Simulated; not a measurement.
# A trial form of PtSe

Method: DFT PBE, scalar-relativistic, plane waves, PAW. Cutoff 420 eV, Gaussian smearing, Γ-centred meshes. In-plane cell and atoms relax first on a coarse mesh and then on a finer one. In metals the finer mesh still leaves noise of several meV/atom or more. The steps can't lower the symmetry of their start. No spin polarisation in the relaxation; trial moments died out in a coarse test.

Recipe of this trial structure of PtSe: species swapped into a sheet modelled on a layer of SnSb, with Se on the Sb sites and Pt on the Sn sites. Lengths were set from tabulated atomic sizes, so they are only a guess.

Only a and b repeat, and vacuum parts the sheet from its images along c.

```
CELL_PARAMETERS angstrom
4.00576 0.00000 0.00000
-2.00288 3.46909 0.00000
0.00000 0.00000 16.00000
ATOMIC_POSITIONS crystal
Pt 0.00000 0.00000 0.54073
Se 0.66667 0.33333 0.45927
```

Energies over the elements count from the elements' standard structures at the same level, with no fitted energy shifts.

Task: Where does the relaxation end?

Result: The symmetry stays p3m1 (No. 69). The area per atom shrinks by 7.6 %, from 6.9 to 6.4 Å². The shortest distance goes from 2.65 Å (Pt–Se) to 2.39 Å (Pt–Se). The energy falls by about 0.50 eV/atom (the start's value is from the coarse mesh). The program sets the height of the box itself, so the height of the cell differs between start and end. In-plane cell: a = 3.851 Å, b = 3.851 Å, γ = 120.0°, thickness 0.87 Å between the outermost nuclei. Pt at height 0.87 Å has 3 Se at 2.39 Å; Se at height 0.00 Å has 3 Pt at 2.39 Å.

```
Pt Se
1.0
     3.85121    0.00000    0.00000
    -1.92560    3.33524    0.00000
     0.00000    0.00000   26.40657
Pt Se
1 1
Direct
  0.00000 0.00000 0.31951
  0.66667 0.33333 0.28640
```

Task: Give its energy and gap.

Result: The energy over the elements is +0.27 eV/atom and the gap on the 18×18×1 mesh of the 2-atom cell is 0 eV (a metal).

The separate elements lie lower, so it is unstable against them.

The last run used Gaussian smearing of 0.10 eV. These runs have no spin–orbit coupling, which can matter for Pt. The reference form of Se is held partly by dispersion forces, which this level lacks. A structure relaxed within its symmetry needn't be a true minimum.

Wall times with 2 atoms in the input, where recorded: PBE single point (3 runs), 1.9 to 7.4 s each; PBE cell relaxation (2 runs), 14 to 47 s each. They ran on one thread of AMD EPYC 9R45 (Zen 5). Launch command: `dft run input.yaml --threads 1 --pin off --max-ram 2048MiB --backend cpu --events-out ev --progress --plain --runs-dir out`. The times give a sense of scale, and aren't a controlled comparison. The hosts were shared, so the times are rough. The program was a development build.
